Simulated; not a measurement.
Level of theory: DFT PBE, scalar-relativistic, plane waves, PAW. All cells share a 420 eV cutoff and Γ-centred k meshes spaced at most about 0.3 Å⁻¹ (about 0.25 or finer for metals, 2π included). No spin polarisation.

Energies over the elements count from the elements' standard structures at the same level (O₂ as a molecule), with no fitted energy shifts.

These are static total energies at zero pressure. The comparison covers the computed candidates alone. These runs have no spin–orbit coupling, which can matter for Ta. The cell is a metal run without spin; a magnetic state may lie lower.

A search for LiTa4O gave 6 distinct relaxed structures. Coordination counts Li or Ta atoms around O (for each partner element, those within 1.25 times its shortest distance or 1.15 times the sum of covalent radii, where it is the nearest in units of that sum or under 1.3; the shortest distance is added where it exceeds 1.18 times the sum of covalent radii). Cells relaxed within their symmetry can be saddle points.

Problem. What is the best candidate for LiTa4O?

Solution. The one with space group P-6m2 (No. 187), reached from: NbWSe4 type (P-6m2). It has a = 2.887 Å, c = 13.408 Å, 16.1 Å³/atom, no gap on the mesh. Around Li lie 6 Li at 2.89 Å and 6 Ta at 3.10 Å; around Ta on its first site lie 9 Ta at 2.89–3.03 Å and 3 Li at 3.10 Å; Ta on its second site is surrounded by 3 O at 2.29 Å and 10 Ta at 2.89–3.13 Å; O has 6 Ta at 2.29 Å and 6 O at 2.89 Å. Its energy over the elements is −0.34 eV/atom. It lies below the elements, which doesn't yet make it stable against other compounds or structures. An observed structure of this formula, if there is one, may be missing.

```
Li Ta O
1.0
     2.88743    0.00000    0.00000
    -1.44372    2.50059    0.00000
     0.00000    0.00000   13.40824
Li Ta O
1 4 1
Direct
  0.00000 0.00000 0.50000
  0.66667 0.33333 0.69478
  0.00000 0.00000 0.88344
  0.00000 0.00000 0.11656
  0.66667 0.33333 0.30522
  0.66667 0.33333 0.00000
```

Problem. How much higher is the Cmmm structure with 15.5 Å³/atom and coordination O 6 (reached from: CuTeO4 type (Cmmm))?

Solution. 0.55 eV/atom. It has no gap on its mesh.

Problem. How much higher is the F-43m structure with 19.0 Å³/atom and coordination O 12 from 3.2 Å (reached from: CeYAl4 type (F-43m))?

Solution. 1.40 eV/atom. It has no gap on its mesh.
